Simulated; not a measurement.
# RbLaS₂ in the NaFeO2-type structure

Level of theory: DFT, PBEsol, scalar-relativistic, no spin polarisation; plane waves to 420 eV with PAW datasets, 8×8×8 k-mesh, Gaussian smearing of 0.05 eV; PAW files: the program's generated set soft_2.

```xyz
4
Lattice="2.1340 1.2321 7.5404 -2.1340 1.2321 7.5404 0.0000 -2.4641 7.5404" Properties=species:S:1:pos:R:3 pbc="T T T"
Rb    0.0000    0.0000   11.3106
La    0.0000    0.0000    0.0000
S     0.0000    0.0000    6.0393
S     0.0000    0.0000   16.5819
```

The start was a prototype's sites filled with these elements; the Crystallography Open Database holds the compound in this structure.

The cell is relaxed to zero pressure at this level.

Path: Γ–T–H2 | H0–L–Γ–S0 | S2–F–Γ, with Γ = (0.000, 0.000, 0.000), T = (0.500, 0.500, 0.500), H2 = (0.816, 0.184, 0.500), H0 = (0.500, -0.184, 0.184), L = (0.500, 0.000, 0.000), S0 = (0.342, -0.342, 0.000), S2 = (0.658, 0.000, 0.342), F = (0.500, 0.000, 0.500) in reciprocal vectors of the calculation's cell.

Question: Is it a metal or an insulator, and if it has a gap, where are the band edges on this path?

Answer: An insulator with a gap of 2.52 eV on the path, the valence band topping at Γ and the conduction band bottoming at F; the smallest direct gap is 2.71 eV.

Levels between -6 and 2 eV from the Fermi level at the path's named points:
| point | below E_F (eV) | above E_F (eV) |
| --- | --- | --- |
| Γ | -3.48 -2.73 -2.73 -1.45 -1.26 -1.26 |  |
| T | -3.03 -2.68 -2.68 -2.17 -1.37 -1.37 |  |
| H2 and H0 | -2.74 -2.70 -2.45 -2.08 -2.06 -1.61 |  |
| L | -3.26 -2.40 -2.27 -2.18 -1.86 -1.58 | 1.81 |
| S0 and S2 | -2.78 -2.66 -2.46 -2.10 -2.05 -1.60 |  |
| F | -3.56 -2.50 -2.37 -2.00 -1.50 -1.45 | 1.26 |

Formal charges Rb⁺, La³⁺, S²⁻ balance and leave closed shells on every ion, so a band insulator is expected, and the gap is 2.52 eV.

Within 0.6 eV of the edges the projected states are 89 % S 3p at the top of the valence band and 70 % La 5d at the bottom of the conduction band. Crossing the gap moves an electron from the anion's filled p shell to the metal's empty orbitals, as in ionic insulators.

Semilocal functionals underestimate band gaps, commonly by a third or more. Spin–orbit coupling, which matters for such heavy elements, is left out.

The PBEsol single point behind this (4 atoms in its input) took 15 s (wall time) on 4 threads (processor not recorded). The program was a development build.
